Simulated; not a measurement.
**ZrO₂ (Fm-3m): G0W0 and the choice of datasets**

```
Zr O
1.0
     0.00000    2.47040    2.47040
     2.47040    0.00000    2.47040
     2.47040    2.47040    0.00000
Zr O
1 2
Direct
  0.00000 0.00000 0.00000
  0.25000 0.25000 0.25000
  0.75000 0.75000 0.75000
```

Held fixed:

| Item | Value |
| --- | --- |
| orbitals | PBE |
| k mesh | 4×4×4 |
| empty bands | 194 |
| response cutoff | 200 eV |
| frequencies | plasmon pole, fitted at 0 and 27.05i eV |
| q → 0 term | analytic weight of Carrier, Rohra and Görling |
| band sums | cut at the band count |
| spin-orbit coupling | off |

The gap is read from k = (0, -0.5, -0.5) to Γ, linearised, between the Kohn-Sham band edges among the points solved. The direct gap is read between the top filled and lowest empty Kohn-Sham band at Γ. ε∞ is the electronic dielectric constant on this mesh.

| datasets, wave cutoff | KS gap (eV) | G0W0 gap (eV) | direct at Γ (eV) | ε∞ |
| --- | --- | --- | --- | --- |
| all-electron, 3300 eV | 3.60 | 5.04 | 5.71 | 5.5 |
| hard PAW, 700 eV | 3.60 | 5.04 | 5.71 | 5.5 |
| hand-made PAW, accurate, 900 eV | 3.60 | 5.05 | 5.71 | 5.5 |
| hand-made PAW, 930 eV | 3.60 | 5.05 | 5.72 | 5.5 |
| JTH PAW, 700 eV | 3.59 | 5.17 | 5.84 | 5.5 |
| soft PAW (1st gen.), 420 eV | 3.60 | ? | ? | ? |
| norm-conserving, 1240 eV | 3.60 | 4.83 | 5.50 | 5.5 |

Problem. Fill in the row for soft PAW (1st gen.), 420 eV.

Solution. G0W0 gap 5.02 eV, direct at Γ 5.69 eV, ε∞ 5.5.

The cell is a model at fixed atoms and needn't be the relaxed known crystal. Soft PAW datasets can miss an all-electron G0W0 gap by more than 5 %. With norm-conserving pseudopotentials the core–valence exchange is only approximate, which can shift gaps by tenths of an eV and RPA lattice constants by most of a per cent. Points k are given in fractions of the reciprocal vectors. The mesh is coarse, so these are values at the stated settings, not converged ones. Band sums or response are cut, so the gap isn't at its basis limit. The gap is read on the mesh, and the crystal's band edges can lie off it. Meshes this coarse can overestimate the dielectric constant by a tenth and more.
